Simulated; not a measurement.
# ZrSiO4: the cost of one run

Method: DFT LDA, scalar-relativistic, plane waves, PAW.

72 further runs of the same task are left out: 72 set aside as unsound or not needed.

**1. The starting structure**

It takes space group I4_1/amd (No. 141, tetragonal). The conventional cell has a = 6.561 Å, b = 6.561 Å, c = 5.937 Å, α = 90.00°, β = 90.00°, γ = 90.00°. Zr (site symmetry -4m2) has 8 O at 2.11 to 2.25 Å as nearest neighbours. Si (site symmetry -4m2) is surrounded by 4 O at 1.62 Å. O (site symmetry m) has 1 Si at 1.62 Å and 2 Zr at 2.11 to 2.25 Å as nearest neighbours.

Coordinates:

```
Zr Si O
1.0
    -3.28070    3.28070    2.96866
     3.28070   -3.28070    2.96866
     3.28070    3.28070   -2.96866
Zr Si O
2 2 8
Direct
  0.75000 0.25000 0.50000
  0.00000 0.00000 0.00000
  0.25000 0.75000 0.50000
  0.50000 0.50000 0.00000
  0.13448 0.31909 0.81539
  0.06909 0.75370 0.68461
  0.50370 0.31909 0.18461
  0.06909 0.38448 0.31539
  0.61552 0.93091 0.68461
  0.68091 0.86552 0.18461
  0.24630 0.93091 0.31539
  0.68091 0.49630 0.81539
```

It is the result of an earlier relaxation at this level (volume 10.65 Å³/atom; gap on the mesh: 4.80 eV).

**2. The scan**

The energy is mapped over volume and the cell's shape.

- volume per atom: 11 values from 9.372 to 11.929 Å³
- c/a of the conventional cell: 11 values from 0.754 to 1.085

Nothing else is relaxed (fractional coordinates fixed). Energies count from the relaxed crystal. Points are written as (first, second).

**3. The run at (10.906 Å³, 0.754)**

Input file input.yaml:

```yaml
crystal:
  lattice:
    - [-3.5135613958, 3.5135613958, 2.6502793609]
    - [3.5135613958, -3.5135613958, 2.6502793609]
    - [3.5135613958, 3.5135613958, -2.6502793609]
  atoms:
    - { symbol: Zr, position: [0.75, 0.25, 0.5] }
    - { symbol: Zr, position: [0.0, 0.0, 0.0] }
    - { symbol: Si, position: [0.25, 0.75, 0.5] }
    - { symbol: Si, position: [0.5, 0.5, 0.0] }
    - { symbol: O, position: [0.1344835507, 0.319091644, 0.8153919067] }
    - { symbol: O, position: [0.069091644, 0.7536997373, 0.6846080933] }
    - { symbol: O, position: [0.5036997373, 0.319091644, 0.1846080933] }
    - { symbol: O, position: [0.069091644, 0.3844835507, 0.3153919067] }
    - { symbol: O, position: [0.6155164493, 0.930908356, 0.6846080933] }
    - { symbol: O, position: [0.680908356, 0.8655164493, 0.1846080933] }
    - { symbol: O, position: [0.2463002627, 0.930908356, 0.3153919067] }
    - { symbol: O, position: [0.680908356, 0.4963002627, 0.8153919067] }
basis:
  ecutwfc: 520.0
kpoints:
  mp_grid: { grid: [6, 6, 6] }
hamiltonian:
  xc: lda
  pseudopotentials: { kind: paw, paw: { folder: soft_1 } }
scf:
  occupations: { method: gaussian, width: 0.05 }
output:
  forces: true
  stress: true
  eigenvalues: true
```

Launch:

```sh
> dft run input.yaml --threads 4 --pin off --max-ram 8192MiB --backend cpu --events-out ev --progress --plain --runs-dir out
```

**Question.** How long does this run take on 4 threads of Arm Neoverse V2, shared host, and how much memory does it need?

About 3.6 s, with a peak of 0.63 GiB.
